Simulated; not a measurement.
Input

```yaml
crystal:
  lattice:
    - [2.704587621, 0.0, 0.0]
    - [-1.3522938105, 2.3422415866, 0.0]
    - [0.0, 0.0, 8.6836724069]
  atoms:
    - { symbol: Os, position: [0.0, 0.0, 0.0] }
    - { symbol: Os, position: [0.0, 0.0, 0.5] }
    - { symbol: Os, position: [0.3333333333, 0.6666666667, 0.25] }
    - { symbol: Os, position: [0.6666666667, 0.3333333333, 0.75] }
hamiltonian:
  xc: lda
  pseudopotentials:
    kind: paw
    paw:
      Os: "pseudopotentials/Os.paw"
basis:
  ecutwfc: 420
  fft_grid_basis: typed
kpoints:
  mp_grid: { grid: [15, 15, 4], shift: [0, 0, 0] }
magnetization:
  spin_polarized: false
scf:
  occupations: { method: fermi_dirac, width: 0.1 }
  lower_state_search: "off"
output:
  stress: true
```

Terminal output

```
Warning: the record states the generating functional pbe (its physics header spells it `PBE`), which answers neither for hamiltonian.xc's functional nor for the lda family's — results may be inconsistent (PPs are generated against a specific XC)
Engine: dft, x86_64-unknown-linux-gnu
Pseudopotentials: kind: paw
Pseudopotential: Os, paw, valence charge 16, recommended cutoff 420 eV (normal) 
Functional definition: SPW92
  exchange = slater_x
  correlation = pw_c
Crystal: 4 atoms, lattice volume = 55.009 Å³
Basis set: ecut = 420 eV, 1091 PW (Γ)
Bands: 39, of which v1, the nominal top of the filled ones, is band 32 counted from 1 (31 counted from 0)
Symmetry: 24 space group operations
Space group: P63/mmc (ITA 194), of the structure as read, at distance tolerance 3.8e-5 Å
k-points: 81 of 900
Non-local potential: Os, projectors of the file, l = 0: 3, l = 1: 2, l = 2: 2, l = 3: 1
PAW form: soft (Blöchl's): semilocal exchange-correlation on the pseudo side does not see the compensation charge
PAW frozen core: Os, regenerated for the run's functional, and the local potential with it (the file was generated under x = pbe(κ = 0.804, μ = 0.2195149727645171), c = pbe(β = 0.06672455060314922))
PAW one-centre angular grid: Os, 590 points (default); XC on 64 Gauss nodes
Initial density: superposition of atomic densities (neutral atoms: chi_scale 0, normalization atom), corrected by the library's trained network
Initial wavefunctions: pseudopotential atomic-orbital guess
Functional: x = slater, c = lda
SCF iter   1: F=—  HF=-44473.594059 eV  |F-HF|=—  |Δ(HF+E_count)|=         —  Δρ=9.54e-3  dr2=2.24e-2  ethr=1.77e-3  ⟨swp⟩=5.7  Hψ=10734  notcnv=0
SCF iter   2: F=—  HF=-44473.594854 eV  |F-HF|=—  |Δ(HF+E_count)|=   7.95e-4  Δρ=5.33e-3  dr2=7.08e-3  ethr=3.50e-5  ⟨swp⟩=1.6  Hψ=3972  notcnv=0
SCF iter   3: F=—  HF=-44473.594849 eV  |F-HF|=—  |Δ(HF+E_count)|=   5.27e-6  Δρ=3.45e-4  dr2=6.35e-5  ethr=1.11e-5  ⟨swp⟩=1.2  Hψ=3175  notcnv=0
SCF iter   4: F=—  HF=-44473.594831 eV  |F-HF|=—  |Δ(HF+E_count)|=   1.83e-5  Δρ=9.51e-5  dr2=5.25e-6  ethr=9.92e-8  ⟨swp⟩=2.0  Hψ=4343  notcnv=0
SCF iter   5: F=—  HF=-44473.594830 eV  |F-HF|=—  |Δ(HF+E_count)|=   1.41e-6  Δρ=2.11e-5  dr2=2.10e-7  ethr=8.20e-9  ⟨swp⟩=2.1  Hψ=4214  notcnv=0
SCF iter   6: F=-44473.594830 eV  HF=-44473.594830 eV  |F-HF|=2.76e-10  |Δ(HF+E_count)|=   1.14e-8  Δρ=2.44e-6  dr2=1.93e-9  ethr=1.56e-10  ⟨swp⟩=4.0  Hψ=9980  notcnv=0
SCF 1 converged in 6 iterations: F = -44473.594830 eV  dr2 = 1.93e-9
SCF converged after 6 iterations
Free energy (F): -44473.594830 eV
Harris-Foulkes:  -44473.594830 eV  (|F-HF|=2.76e-10)
Internal energy: -44473.490022 eV  (E = F + TS)
E sigma→0 (E₀):  -44473.542426 eV
Entropy (-TS):   -0.104808 eV (-26.202 meV/atom)
Fermi energy:    26.171635 eV
--- Per-component energies (eV) ---
  E_band       = -250.237844
  E_kinetic    = 2254.581290
  E_local      = -3095.173522  (includes V_loc(G=0)·N_el)
  E_nonlocal   = 21.088141
  E_hartree    = 1285.692518
  E_xc         = -1062.805240
  E_vxc        = -1138.811244  (∫ρ·V_xc dr)
  E_paw        = -34990.914970  (= ΣΔE_a)
  E_vpaw       = -863.307636  (= ΣTr[D̂ρ^β])
  E_aug_tail   = -0.000382  (compensation charges beyond the density's cutoff)
  E_ewald      = -8887.408792
  E_core_change = 1.450936  (= ΣΔE_core)
  E_smearing   = -0.104808  (= −TS)
  E_closure    = 0.000000  (closes the sum)
  Σ components = -44473.594830   (vs F -44473.594830, Δ=0.00e0)
--- Stress (GPa, compression-positive) ---
       -0.823271      -0.000000       0.000000
        0.000000      -0.823271       0.000000
        0.000000       0.000000       1.097506
  P = ⅓ Tr σ = -0.1830 GPa (-1.830 kbar)
```

Timing: the run behind this (4 atoms in its input) took 1.3 s (wall time) on 2 threads (processor not recorded). The program was a development build.
